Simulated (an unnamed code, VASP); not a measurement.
# Two plane-wave programs on SiGe

```
Si Ge
1.0
     3.92056    0.00000    0.00000
    -1.96028    3.39531    0.00000
     0.00000    0.00000   28.00000
Si Ge
1 1
Direct
  0.33333 0.66667 0.51050
  0.66667 0.33333 0.48950
```

The cell was built by a generator and needn't be a form met in nature.

Alike in both runs: functional PBE; dispersion D3(BJ); k mesh 12 × 12 × 1; occupations gaussian, width 0.1 eV; no spin polarisation.

The unnamed code relaxed the structure, and its values are those at the end. VASP's run is a single point on that final structure, the one shown.

```csv
,VASP,unnamed code
version,VASP 6.6.1,unnamed code
potentials or method,"VASP PAW PBE potentials, release 64 (Si, Ge_d)","scalar-relativistic, plane waves, PAW"
plane-wave cutoff (eV),520,420
valence electrons in the cell,18,18
```

The unnamed code gave:

| Property | Result |
| --- | --- |
| gap on the k mesh at the Fermi level (eV) | 0.01 |
| least direct gap on the mesh (eV) | 0.01 |
| rms of the force components (eV/Å) | 0.000 |

Problem. Estimate VASP's values.

Solution. gap on the k mesh at the Fermi level (eV): 0.01; least direct gap on the mesh (eV): 0.01; rms of the force components (eV/Å): 0.004.
